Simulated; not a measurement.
Level of theory: DFT PBE, scalar-relativistic, plane waves, PAW. All cells share a 420 eV cutoff and Γ-centred k meshes spaced at most about 0.3 Å⁻¹ (2π included). No spin polarisation.

Temperature and zero-point effects are left out.

Compare these two cells of Mg2BeS3, each relaxed at this level.

A.

```
Mg Be S
1.0
     3.30337   -5.80728    0.00000
     3.30337    5.80728    0.00000
    -2.02168    0.00000    6.21046
Mg Be S
4 2 6
Cartesian
  2.2840 0.9837 3.1066
  3.2948 -0.9837 0.0014
  1.2857 2.9985 6.2067
  2.2965 -2.9985 3.1015
  1.2720 -4.9090 6.1787
  2.2828 4.9090 3.0735
  -0.0002 0.7630 2.1494
  2.5421 0.9917 5.5441
  -1.0111 -0.7630 5.2546
  3.5529 -0.9917 2.4389
  3.2714 3.1322 2.4327
  2.2606 -3.1322 5.5379
```

B.

```
Mg Be S
1.0
     5.79846   -3.34551    0.00000
     5.79846    3.34551    0.00000
     0.00000    0.00000    6.13370
Mg Be S
4 2 6
Direct
  0.48885 0.83408 0.49836
  0.51115 0.16592 0.99836
  0.16592 0.51115 0.49836
  0.83408 0.48885 0.99836
  0.15598 0.84402 0.99547
  0.84402 0.15598 0.49547
  0.16611 0.53401 0.09682
  0.46599 0.83389 0.09682
  0.86910 0.13090 0.14618
  0.83389 0.46599 0.59682
  0.53401 0.16611 0.59682
  0.13090 0.86910 0.64618
```

Question: Which form is favoured at zero pressure, and by what margin per atom?

Answer: B is lower, by 19 meV/atom. A has Mg and Be ordered on zinc blende sites, space group Cc (No. 9), 19.9 Å³/atom and a gap of 3.44 eV on its mesh; B has Mg and Be ordered on wurtzite sites, space group Cmc2_1 (No. 36), 19.8 Å³/atom and a gap of 3.74 eV. In A, around Mg on its first site lie 4 S at 2.44–2.49 Å; around Be lie 4 S at 2.13–2.19 Å; S on its first site is surrounded by 2 Be at 2.16–2.19 Å and 2 Mg at 2.47–2.49 Å; 3 more sites not described. In B, Mg has 4 S at 2.46–2.47 Å; Be is surrounded by 4 S at 2.13–2.15 Å; S on a site of symmetry 1 has 1 Be at 2.13 Å and 3 Mg at 2.46–2.47 Å; 1 more site not described. Both come from invented guesses.

Kohn–Sham gaps at this level usually fall short of measured ones. Cells relaxed within their symmetry can be saddle points.
